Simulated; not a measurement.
# Computed properties of Cd4Te3Se (ordering on zincblende)

All numbers come from a PAW code. These are computed values for a non-magnetic cell that may be hypothetical; none is a measurement.

The cell is an ordered 8-atom cell of Cd4Te3Se on the zincblende lattice (P-43m); cell and atoms were relaxed with r2SCAN. Around Se lie 4 Cd at 2.69 Å; around Cd lie 1 Se at 2.69 Å and 3 Te at 2.83 Å; around Te lie 4 Cd at 2.83 Å.

Space group P-43m (No. 215). a = 6.454 Å, b = 6.454 Å, c = 6.454 Å, α = 90.00°, β = 90.00°, γ = 90.00°

| atom | site | symmetry | x | y | z |
| --- | --- | --- | --- | --- | --- |
| Se | 1a | -43m | 0.0000 | 0.0000 | 0.0000 |
| Cd | 4e | .3m | 0.7590 | 0.7590 | 0.7590 |
| Te | 3c | -42.m | 0.5000 | 0.5000 | 0.0000 |

Relaxed lattice by functional, symmetry kept:

| functional | k mesh | a (Å) | volume (Å³/atom) |
| --- | --- | --- | --- |
| PBE | 4×4×4 | 6.514 | 34.55 |
| r2SCAN | 4×4×4 | 6.454 | 33.61 |

Gaps on the r2SCAN cell, each the least over its mesh and the special points:
```json
{"level": "PBE", "k mesh": "4×4×4", "gap (eV)": "0.54", "kind": "direct", "edges": "Γ", "least direct gap (eV)": "0.54"}
{"level": "PBE+SOC", "k mesh": "4×4×4", "gap (eV)": "0.31", "kind": "direct", "edges": "Γ", "least direct gap (eV)": "0.31"}
{"level": "r2SCAN", "k mesh": "4×4×4", "gap (eV)": "1.02", "kind": "direct", "edges": "Γ", "least direct gap (eV)": "1.02"}
```
PBE, PBE+SOC: smearing of 0.02 eV; the others have fixed occupations.
Wave cutoffs: 420 eV, 500 eV (r2SCAN). Run but not listed, since they were read on a mesh alone, on too coarse a mesh, or into states of the vacuum: HSE06, PBE0.

The r2SCAN gap is direct at Γ: 1.02 eV. Spin-orbit coupling changes the PBE gap by -0.236 eV, to 0.31 eV; at Γ the threefold valence level splits into a fourfold and a twofold level 0.75 eV apart, the fourfold one on top.

Spin-orbit coupling moves PBE's least or direct gap by up to 0.236 eV, so it has to be included where a tenth of an eV counts. Among these functionals the gap stays direct.

Only the levels marked +SOC include spin-orbit coupling.

Run times: 5 timed runs behind this (inputs of 8 atoms) needed 17 to 42 s of wall time each (median 29 s), on 2 threads of AMD EPYC 7R13 (Zen 3), plus one NVIDIA H100 GPU for one of the runs. Of these: r2SCAN single point, 17 s on 2 threads; PBE band structure, 29 s on 2 threads; PBE relaxation, 33 s on 2 threads; r2SCAN relaxation, 42 s on 2 threads. Launch command of the longest: `dft run input.yaml --threads 2 --pin off --max-ram 29491MiB --backend cpu --events-out ev --progress --plain --runs-dir out`. Each time covers all that its run computed. The hosts were shared with other jobs. The program was a development build.
